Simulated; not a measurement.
Structure optimisation: iron, A15

Computed with DFT, r2SCAN, plane waves (500 eV) with PAW, scalar-relativistic. The PAW files were generated under PBE, with cores re-solved for the functional.

k-point mesh 6×6×6, Fermi-Dirac smearing 0.05 eV, starting moments 2.50 ×8 μB. Cell and atoms relax.

Starting structure:

```
CELL_PARAMETERS angstrom
4.55029 0.00000 0.00000
0.00000 4.55029 0.00000
0.00000 0.00000 4.55029
ATOMIC_POSITIONS crystal
Fe 0.00000 0.00000 0.00000
Fe 0.50000 0.50000 0.50000
Fe 0.25000 0.00000 0.50000
Fe 0.75000 0.00000 0.50000
Fe 0.50000 0.25000 0.00000
Fe 0.50000 0.75000 0.00000
Fe 0.00000 0.50000 0.25000
Fe 0.00000 0.50000 0.75000
```

Task: What cell does the relaxation end in?

Result: Pm-3n (spin ignored) with a = 4.577 Å; 11.99 Å³ per atom against 11.78 at the start (1.8 %).

Task: How much energy does the relaxation gain?

Result: 1.9 meV per atom.

Task: Which magnetic state does it end in?

Result: ferromagnetic, net 2.68 μB per atom; moments 2.86 ×2, 2.79 ×6 μB.

The r2SCAN relaxation behind this (8 atoms in its input) took 3.8 min of wall time on 2 threads (processor not recorded). The program was a development build.
